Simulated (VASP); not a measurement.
# SiC: self-consistent run

SiC, Imm2 (no. 44), 2 atoms in the cell. HSEsol; PAW potentials Si, C (PBE set).

What the run is for: energy.

## Input

INCAR.step1:
```
ALGO     = Normal         # electronic algorithm
EDIFF    = 1E-5           # SCF threshold, eV
EFERMI   = MIDGAP       
ENCUT    = 400            # plane-wave cutoff, eV
GGA      = PE             # functional
GGA_COMPAT= F            
ISIF     = 2              # what is computed and relaxed
ISMEAR   = 0              # smearing method
KPAR     = 8            
LASPH    = T              # aspherical terms in the spheres
LCHARG   = F              # write CHGCAR
LREAL    = F              # projectors in reciprocal space
LWAVE    = T              # write WAVECAR
NBANDS   = 14             # bands
NELM     = 120            # most SCF steps
PREC     = Low            # precision mode
SIGMA    = 0.03           # smearing width, eV
```

INCAR.step2, as INCAR.step1 but for:
```
- EDIFF = 1E-5
- GGA = PE
- LWAVE = T
+ EDIFF = 0.001
+ GGA = PS
+ HFSCREEN = 0.2
+ ISTART = 1
+ LHFCALC = T
+ LWAVE = F
+ PRECFOCK = Fast
```

KPOINTS:
```
Automatic mesh
0
Gamma
  6 6 6
  0 0 0
```

POSCAR:
```
SiC
1.0
    0.0000000000      2.1790000000      2.2116850000
    2.1790000000      0.0000000000      2.2116850000
    2.1790000000      2.1790000000      0.0000000000
Si C
1 1
Direct
    0.0000000000      0.0000000000      0.0000000000
    0.7591785200      0.7591785200      0.7408214800
```

Commands (each step's output is kept before the next begins):
```
cat potpaw_PBE.64/Si/POTCAR potpaw_PBE.64/C/POTCAR > POTCAR
cp INCAR.step1 INCAR
mpirun -np 8 vasp_std > vasp.out
cp INCAR.step2 INCAR
mpirun -np 8 vasp_std > vasp.out
```

## Result

- Pressure (GPa): -9.08
- Gap on the mesh (eV): 1.877
- Fermi level (eV): 8.494

Levels at the zone centre (eV from the valence top there):

| 1 | 2 | 3 |
|---|---|---|
| -0.314 | 0.000 | 7.083 |

The largest force is 0.786 eV/A.

VASP 6.6.1 took 23 s on 8 cores (Intel Xeon Platinum 8375C @ 2.90GHz (Ice Lake)), a shared host.
